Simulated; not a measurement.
## Structure optimisation: rubidium, A15

Level of theory: DFT, r2SCAN, plane waves (500 eV) with PAW, scalar-relativistic. The PAW files were generated under PBE, with cores re-solved for the functional.

k-point mesh 3×3×3, Fermi-Dirac smearing 0.1 eV, no spin polarisation. Cell and atoms relax.

Starting structure:

```
Rb
1.0
     8.86563    0.00000    0.00000
     0.00000    8.86563    0.00000
     0.00000    0.00000    8.86563
Rb
8
Direct
  0.00000 0.00000 0.00000
  0.50000 0.50000 0.50000
  0.25000 0.00000 0.50000
  0.75000 0.00000 0.50000
  0.50000 0.25000 0.00000
  0.50000 0.75000 0.00000
  0.00000 0.50000 0.25000
  0.00000 0.50000 0.75000
```

The pressure at the start is 0.3 GPa. By how much does the volume change?

From 87.10 to 95.67 Å³ per atom, 9.8 %. The final cell has a = 9.147 Å.

How much energy does the relaxation gain?

7.2 meV per atom.

The r2SCAN relaxation behind this (8 atoms in its input) took 2.6 min of wall time on 2 threads (processor not recorded). The program was a development build.
